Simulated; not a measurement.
# Elastic constants of TaSO: input and output

Level of theory: DFT PBE+D3(BJ), scalar-relativistic, plane waves, PAW.

It can be run as:
```bash
dft run input.yaml --threads 1 --pin off --backend cpu --events-out ev --progress --plain --runs-dir out  # memory cap (--max-ram) not shown
```

Input (bare energies are in eV):
```yaml
crystal:
  lattice:
    - [3.186402459, 0.0, 0.0]
    - [-1.5932012295, 2.7595054762, 0.0]
    - [0.0, 0.0, 5.3440574134]
  atoms:
    - { symbol: Ta, position: [0.0, 0.0, -0.0363041497] }
    - { symbol: S, position: [0.3333333333, 0.6666666667, 0.2646250375] }
    - { symbol: O, position: [0.6666666667, 0.3333333333, 0.7716791122] }
basis:
  ecutwfc: 420
kpoints:
  mp_grid: { grid: [15, 15, 8] }
hamiltonian:
  xc: pbe
  dispersion: d3bj
scf:
  occupations: { method: fermi_dirac, width: 0.15 }
output:
  forces: true
  stress: true
  eigenvalues: true
elastic:
  mode: relaxed_ion
  amplitude: 0.005
  stencil: two_point
```

From the output:
```
--- Elastic constants: 3 strain directions × 2 members + reference (group order 6) ---
  dense FFT box of the reference and of every strained cell: 24×24×36
  strains applied: 11, 33, 23; error gains: componentwise 1.00 (the most a stress slope's error grows in a printed constant), spectral 1.41 (1 for all six strains in a standard setting)
  pairwise dispersion correction: d3bj (s6 = 1.0, s8 = 0.7875, a1 = 0.4289, a2_bohr = 4.4407), with the weights of each atom's references fixed at the reference crystal's, and the forces and stress that the weights' published response gives ...
  reference relaxed by the batch: 3 steps; max|allowed force component| 1.82e-4 eV/Å at the deck's positions, 3.89e-6 at the last accepted step, 4.01e-6 by the solve of record
  largest displacement 8.3e-6 Å; the constants are those of the deck's cell at these positions:
  atoms:
    - { symbol: Ta, position: [5.884942046533139e-23, 4.180284473291312e-35, -0.03630383364586707] }
    - { symbol: S, position: [0.3333333333333333, 0.6666666666666666, 0.264623484246037] }
    - { symbol: O, position: [0.6666666666666666, 0.3333333333333333, 0.7716803493998301] }
  C = ∂σ_k/∂η_j (tension-positive GPa; Voigt order 11 22 33 23 13 12):
       212.325     67.602     16.945     -7.156     -0.000      0.000
        67.602    212.325     16.945      7.156      0.000     -0.000
        16.911     16.911     49.412     -0.000      0.000      0.000
        -7.165      7.165      0.000     10.521     -0.000      0.000
         0.000      0.000      0.000     -0.000     10.521     -7.165
         0.000     -0.000      0.000      0.000     -7.156     72.362
  reference stress σ⁰ (GPa):     -0.000     -0.000     -0.000      0.000     -0.000      0.000
  C* (energy form; C + prestress term) asymmetry max|C*_kj − C*_jk| = 3.403e-2 GPa — a small one proves nothing (zero by symmetry where the batch's group is 432, −43m or m−3m); a large one is finite-difference/SCF noise where every solve ...
  moduli (Voigt/Reuss/Hill, GPa): K = 75.22/42.63/58.92   G = 43.52/18.69/31.11   E = 79.36   ν = 0.276
  mechanically stable: yes (min eigenvalue of sym C = 9.70 GPa)
  strain η (Voigt 11):  stress-route row diagonal C_11 = 212.32 GPa, energy-path curvature d²(F+E_count+ΔE)/dδ²/Ω₀ = 212.42 GPa
         δ    σ_11 (GPa) F (eV) n_scf n_hpsi n_pw
    -5.000e-3      -1.0853      -11405.0645074      10  167104    932   relax 5 steps, max|allowed force component| 1.15e-5 eV/Å
     5.000e-3       1.0379      -11405.0645255       9  154995    941   relax 5 steps, max|allowed force component| 1.06e-5 eV/Å
  strain η (Voigt 33):  stress-route row diagonal C_33 = 49.41 GPa, energy-path curvature d²(F+E_count+ΔE)/dδ²/Ω₀ = 49.36 GPa
         δ    σ_33 (GPa) F (eV) n_scf n_hpsi n_pw
    -5.000e-3      -0.2569      -11405.0651035       9   61385    930   relax 4 steps, max|allowed force component| 1.05e-6 eV/Å
     5.000e-3       0.2372      -11405.0651248       9   61257    942   relax 3 steps, max|allowed force component| 1.92e-5 eV/Å
  strain η (Voigt 23):  stress-route row diagonal C_44 = 10.52 GPa, energy-path curvature d²(F+E_count+ΔE)/dδ²/Ω₀ = 10.53 GPa
         δ    σ_23 (GPa) F (eV) n_scf n_hpsi n_pw
    -5.000e-3      -0.0540      -11405.0652613      10  164009    936   relax 6 steps, max|allowed force component| 6.38e-6 eV/Å
     5.000e-3       0.0512      -11405.0652627       9  157521    936   relax 5 steps, max|allowed force component| 2.86e-5 eV/Å
```

The cell was built by swapping an element in a database structure (itself possibly hypothetical) and relaxing; it need not be the stable form of this composition. In a metal, frequencies and elastic constants depend on the k mesh and the smearing, soft modes and shear constants most. Spin polarisation was left out, and a magnetic state may lie lower. Spin–orbit coupling is left out, which can shift energies with elements as heavy as these.

The least eigenvalue is 9.7 GPa; in a metal on this mesh the verdict on stability isn't firm within about 20 GPa or a tenth of the bulk modulus.

Cost: the PBE+D3(BJ) elastic-constant run behind this (3 atoms in its input) took 16 min (wall time) on one thread (processor not recorded). The program was a development build.
